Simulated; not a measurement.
## Polymorphs of Sm₂ZnTe₃

The calculation used DFT PBE, scalar-relativistic, plane waves, PAW, and for the lanthanide a 4f-in-core norm-conserving potential. Settings: cutoff 690 eV, Γ-centred meshes spaced at most about 0.3 Å⁻¹, and about 0.25 Å⁻¹ or finer for metals (2π included), Gaussian smearing. No spin polarisation.

The zero of energy is the elements' standard structures at the same level; no fitted shifts are applied.

All energies are static (0 K, no zero-point motion). The comparison covers the computed candidates alone. Spin–orbit coupling, which can matter for Te, is left out. The reference form of Te is held partly by dispersion forces, which this level lacks.

Invented guesses were relaxed alike, and ends that match in structure were merged. ΔE counts from the first row. Coordination counts Te atoms around Sm and Zn (those within 1.25 times the shortest such distance or 1.15 times the sum of covalent radii, 1.27 where that leaves under three; the shortest distance is added where it exceeds 1.18 times the sum of covalent radii). The ends were matched against large subsets of the Crystallography Open Database and the Materials Project, so a missing match doesn't prove that a structure is unreported.

```
#           reached from  type and space group  atoms  Å³/atom            coordination  ΔE (meV/atom)  gap on mesh (eV)  in databases
1  SmCo3B2 type (P6/mmm)      P6/mmm (No. 191)      6     38.9  Sm 6, Zn 12 from 4.5 Å              0              0.00      no match
2    Ta2MnV3 type (R-3m)        R-3m (No. 166)      6     33.4              Sm 3, Zn 6            449              0.00      no match
3            random cell      P6/mmm (No. 191)      6     30.8              Sm 2, Zn 2            948              0.00      no match
```

The lowest: Space group P6/mmm (No. 191), hexagonal, a = 8.118 Å, c = 4.092 Å. Sm is surrounded by 6 Te at 3.11 Å, 2 Sm at 4.09 Å, 3 Sm at 4.69 Å and 3 Zn at 4.69 Å; Zn is surrounded by 2 Zn at 4.09 Å, 12 Te at 4.55 Å and 6 Sm at 4.69 Å (long against the sum of covalent radii); Te is surrounded by 4 Sm at 3.11 Å, 6 Te at 4.06–4.09 Å and 4 Zn at 4.55 Å. Its energy over the elements is −0.93 eV/atom. A negative formation energy is needed for stability but isn't enough: competing phases decide. An observed structure of this formula, if there is one, may be missing.

```cif
data_structure
_symmetry_space_group_name_H-M 'P6/mmm'
_symmetry_Int_Tables_number 191
_cell_length_a 8.1183
_cell_length_b 8.1183
_cell_length_c 4.0920
_cell_angle_alpha 90.000
_cell_angle_beta 90.000
_cell_angle_gamma 120.000
_cell_volume 233.56
loop_
_atom_site_label
_atom_site_type_symbol
_atom_site_symmetry_multiplicity
_atom_site_Wyckoff_symbol
_atom_site_fract_x
_atom_site_fract_y
_atom_site_fract_z
_atom_site_occupancy
Sm1 Sm 2 c 0.33333 0.66667 0.00000 1
Zn1 Zn 1 a 0.00000 0.00000 0.00000 1
Te1 Te 3 g 0.50000 0.00000 0.50000 1
```

The second: Space group R-3m (No. 166), trigonal, a = 7.862 Å, c = 11.222 Å. Sm has 3 Te at 2.98 Å; Zn has 6 Te at 2.94 Å; Te is surrounded by 2 Zn at 2.94 Å and 2 Sm at 2.98 Å. Counting Te atoms around Sm and Zn, the first has Sm 6, Zn 12 from 4.5 Å and the second has Sm 3, Zn 6. Cells relaxed within their symmetry can be saddle points.

```cif
data_structure
_symmetry_space_group_name_H-M 'R-3m:H'
_symmetry_Int_Tables_number 166
_cell_length_a 7.8619
_cell_length_b 7.8619
_cell_length_c 11.2220
_cell_angle_alpha 90.000
_cell_angle_beta 90.000
_cell_angle_gamma 120.000
_cell_volume 600.70
loop_
_atom_site_label
_atom_site_type_symbol
_atom_site_symmetry_multiplicity
_atom_site_Wyckoff_symbol
_atom_site_fract_x
_atom_site_fract_y
_atom_site_fract_z
_atom_site_occupancy
Sm1 Sm 6 c 0.33333 0.66667 0.32753 1
Zn1 Zn 3 a 0.00000 0.00000 0.00000 1
Te1 Te 9 d 0.83333 0.16667 0.16667 1
```

Some types were kept out of the candidates beforehand, so the set may lack a known form.

The lanthanide is trivalent by construction, without f bands, f moments or other valences. The reference runs of the other elements, and any phases without the lanthanide, used 420 eV, which shifts energies against them by under 10 meV/atom. The lanthanide's reference is the lowest of its hcp, dhcp and fcc cells.
